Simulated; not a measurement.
A generator proposed this cell of ErInC.

```
Er In C
1.0
     4.23227    0.00000    0.00000
    -2.11613    3.66525    0.00000
     0.00000    0.00000    4.25247
Er In C
1 1 1
Cartesian
  0.0000 0.0000 0.0000
  2.1161 1.2217 2.1262
  0.0000 2.4435 2.1262
```

Level of theory: DFT PBE, scalar-relativistic, plane waves, PAW, and for the lanthanide a 4f-in-core norm-conserving potential. Plane waves to 770 eV, a k mesh through Γ of 6×6×4 on the computed 3-atom cell and Gaussian smearing (0.10 eV); no spin polarisation.

The zero of energy is the elements' standard structures at the same level; no fitted shifts are applied.

Question: Estimate its pressure, forces and energy as it stands.

Answer: The pressure is -11.5 GPa (the mean over three directions, positive in compression), the largest force is 0.00 eV/Å (symmetry fixes the atoms), and the energy is +0.73 eV/atom against the elements. The shortest distance is 2.44 Å.

Question: Is it a good guess?

Answer: A fair one: relaxing gains about 0.18 eV/atom (the start's value is from the coarse mesh, so the gain is rough) in 10 ionic steps and ends at +0.55 eV/atom on the finer mesh. The symmetry stays P-6m2 (No. 187). The volume per atom shrinks by 18.3 %, from 22.0 to 18.0 Å³. The shortest distance goes from 2.44 Å (In–C) to 2.25 Å (In–C). Conventional cell: a = 3.895 Å, c = 4.103 Å. Around Er lie 6 C at 3.04 Å, 6 In at 3.04 Å and 8 Er at 3.90–4.10 Å; In is surrounded by 3 C at 2.25 Å and 6 Er at 3.04 Å; around C lie 3 In at 2.25 Å and 6 Er at 3.04 Å.

The last run used a 12×12×12 mesh for its 3-atom cell and Gaussian smearing of 0.10 eV. The reference form of C is held partly by dispersion forces, which this level lacks. The relaxation can't lower the symmetry of the start, and the grade says only how near the guess is to its own end. A structure relaxed within its symmetry needn't be a true minimum. Another cell of ErInC relaxed alike, in P4/mmm, lies 0.56 eV/atom lower, so this cell isn't the stable form at this level.

The lanthanide is trivalent by construction, without f bands, f moments or other valences. The reference runs of the other elements, and any phases without the lanthanide, used 420 eV, which shifts energies against them by under 10 meV/atom. The lanthanide's reference is the lowest of its hcp, dhcp and fcc cells.

Wall time of the runs with 3 atoms in the input, where recorded: PBE single point, 11 s; PBE cell relaxation (3 runs), 61 s to 15 min each. They ran on one thread of Intel Xeon at 2.5 GHz (Skylake/Cascade Lake). Launch command: `dft run input.yaml --threads 1 --pin off --max-ram 2560MiB --backend cpu --events-out ev --progress --plain --runs-dir out`. This isn't a like-for-like benchmark. The hosts were shared, so the times are rough. The program was a development build.
